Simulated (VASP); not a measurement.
Runs of VASP 6.6.1 on BaPb. The structure is cubic, space group Fm-3m (No. 225). The conventional cell has a = 7.237 Å, b = 7.237 Å, c = 7.237 Å, α = 90.00°, β = 90.00°, γ = 90.00°. Around Ba (site symmetry m-3m) lie 6 Pb at 3.62 Å. Around Pb (site symmetry m-3m) lie 6 Ba at 3.62 Å. The cell was built by a generator and needn't be a form met in nature.

```tsv
task	spin	cell	cutoff (eV)	pressure (GPa)	relaxed volume (Å³/atom)
relaxation of cell and atoms	off	relaxed	600	0.0	43.02
band structure	SOC, no magnetisation	as given	520	(a)	-
band structure	off	as given	520	-2.0	-
relaxation of cell and atoms	SOC, no magnetisation	relaxed	600	0.0	42.78
```

Alike in all rows: level LDA; potentials or basis VASP PAW LDA potentials, release 64 (Ba_sv, Pb_d); k mesh 5 × 5 × 5; smearing fermi-dirac 0.05 eV.

Question: Estimate the missing entries.

Answer: (a) -2.1.

Timing: 4 timed runs behind this (inputs of 2 atoms) took 1.8 to 25 min of wall time each, on one MPI rank of Intel Xeon Platinum 8375C (Ice Lake). The hosts were shared with other jobs.
